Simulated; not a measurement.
## Polymorphs of NiGe2O5

These are results of DFT PBE, scalar-relativistic, plane waves, PAW, not measurements. Settings: cutoff 420 eV, Γ-centred meshes spaced at most about 0.3 Å⁻¹, and about 0.25 Å⁻¹ or finer for metals (2π included), Gaussian smearing. Spin is collinear in cells that carry moments; the others ran without spin or lost their moments.

Formation energies are uncorrected and refer to the elements' standard structures at the same level (O₂ as a molecule).

All energies are static (0 K, no zero-point motion). The comparison covers the computed candidates alone. No dispersion correction is applied, so the spacing and binding between layers, chains or molecules are poorly described (R-3m), and this can change margins and order among such cells. In such compounds of Ni a zero gap at this level may well be an artefact, since no Hubbard U is applied. A magnetic state wasn't ruled out in cells without spin, among them R-3m. Another magnetic order may lie lower.

Invented guesses were relaxed alike, and ends that match in structure, energy and magnetic state were merged. ΔE counts from the first row. Coordination counts O atoms around Ge and Ni (those within 1.25 times the shortest such distance or 1.15 times the sum of covalent radii; a plus sign parts nearer from farther groups; a slash parts the counts of unlike sites). The ends were matched against large subsets of the Crystallography Open Database and the Materials Project, so a missing match doesn't prove that a structure is unreported.

```
#         reached from  type and space group  atoms  Å³/atom  coordination  ΔE (meV/atom)  gap on mesh (eV)           moments  in databases
1  K5CuSb2 type (R-3m)        R-3m (No. 166)      8     12.6  Ni 6, Ge 3+3              0              0.00              none      no match
2          random cell      P4/mmm (No. 123)      8     17.6  Ni 2+4, Ge 4            224              0.00  parallel, 1.2 μB      no match
3          random cell      P4/mmm (No. 123)      8     13.0  Ni 4, Ge 2/6            253              0.00  parallel, 0.9 μB      no match
```

The lowest: Space group R-3m (No. 166), trigonal, a = 3.014 Å, c = 38.278 Å. Ni has 6 O at 1.94 Å; Ge has 3 O at 1.97 Å and 3 O at 2.28 Å; O on a site of symmetry -3m has 6 Ge at 2.28 Å; O on a site of symmetry 3m has 3 Ni at 1.94 Å; around O on a second site of symmetry 3m lie 3 Ge at 1.97 Å. Its energy over the elements is −0.78 eV/atom. It lies below the elements, which doesn't yet make it stable against other compounds or structures. An observed structure of this formula, if there is one, may be missing.

```xyz
8
Lattice="1.5072 0.8702 12.7592 -1.5072 0.8702 12.7592 0.0000 -1.7404 12.7592" Properties=species:S:1:pos:R:3 pbc="T T T"
Ni    0.0000    0.0000    0.0000
Ge    0.0000    0.0000    4.9041
Ge    0.0000    0.0000   33.3737
O     0.0000    0.0000   19.1389
O     0.0000    0.0000   13.6276
O     0.0000    0.0000   24.6502
O     0.0000    0.0000    8.7700
O     0.0000    0.0000   29.5078
```

The second: Space group P4/mmm (No. 123), tetragonal, a = 6.595 Å, c = 3.236 Å. Ge is surrounded by 4 O at 2.01 Å; Ni has 2 O at 1.62 Å and 4 O at 2.11 Å; O on a site of symmetry m2m has 2 Ge at 2.01 Å and 1 Ni at 2.11 Å; around O on a site of symmetry 4/mmm lie 2 Ni at 1.62 Å. Counting O atoms around Ge and Ni, the first has Ni 6, Ge 3+3 and the second has Ni 2+4, Ge 4. Cells relaxed within their symmetry can be saddle points. Some structure types and database cells were kept out of the candidates from the start, so a known form may be missing.
